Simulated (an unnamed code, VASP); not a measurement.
One calculation of F, two programs

INCAR

```
PREC = Accurate
ENCUT = 600
EDIFF = 1E-6
ISMEAR = -1
SIGMA = 0.08
LREAL = F
LASPH = T
NELM = 60
ALGO = Normal
ISIF = 3
LWAVE = F
LCHARG = F
GGA = PS
IBRION = 2
NSW = 60
EDIFFG = -0.005
```

Contents of KPOINTS:

```
regular mesh
0
Gamma
  19 19 19
```

POSCAR

```
F
1.0
    0.0000000000      1.8662555784      1.8662555784
    1.8662555784      0.0000000000      1.8662555784
    1.8662555784      1.8662555784      0.0000000000
F
1
Direct
    0.0000000000      0.0000000000      0.0000000000
```

Input for the unnamed code:

```yaml
crystal:
  lattice:
    - [0.0, 1.8662555784, 1.8662555784]
    - [1.8662555784, 0.0, 1.8662555784]
    - [1.8662555784, 1.8662555784, 0.0]
  atoms:
    - { symbol: F, position: [0.0, 0.0, 0.0] }
kpoints:
  mp_grid: { grid: [19, 19, 19] }
scf:
  occupations: { method: fermi_dirac, width: 0.08 }
hamiltonian:
  xc: pbesol
  pseudopotentials: { kind: paw }
output:
  forces: true
  stress: true
  write_density: true
  write_potential: true
  elf: true
  volumetric_format: npy
relax:
  f_tol: 0.005
  max_steps: 40
  cell: {}
```

Alike in both runs: task relaxation of cell and atoms; functional PBEsol; k mesh 19 × 19 × 19; occupations fermi-dirac, width 0.08 eV; no spin polarisation.

|  | VASP | unnamed code |
| --- | --- | --- |
| version | VASP 6.6.1 | unnamed code |
| potentials or method | VASP PAW PBE potentials, release 64 (F) | PAW with the unnamed code's default frozen-core files, scalar-relativistic |
| plane-wave cutoff (eV) | 600 | 420 |
| valence electrons in the cell | 7 | 7 |

```csv
,VASP,unnamed code,unnamed code less VASP
relaxed volume (Å³/atom),9.14,9.23,+0.086
relaxed cell length with the largest relative difference (Å),2.347,2.354,+0.0073
energy change over the relaxation (meV/atom),-167,-153,+14.5
```

Caveats: the volume moved by over 15 % (VASP); the PAW data sets were made with another functional, which shifts forces and pressure a little (VASP); an odd number of electrons without spin polarisation forces a metal; a magnetic or distorted state may lie lower.

How long it took:

- unnamed code: 12 s of wall time on 1 thread of an Arm Neoverse V2, started by `dft run input.yaml --threads 1 --pin off --max-ram 2048MiB --backend cpu --events-out ev --progress --plain --runs-dir out`.

Each run was timed once on a shared host, so it is rough. The unnamed code's time covers its whole relaxation, of 12 steps. The unnamed code was a development build. These times show the scale of the cost.
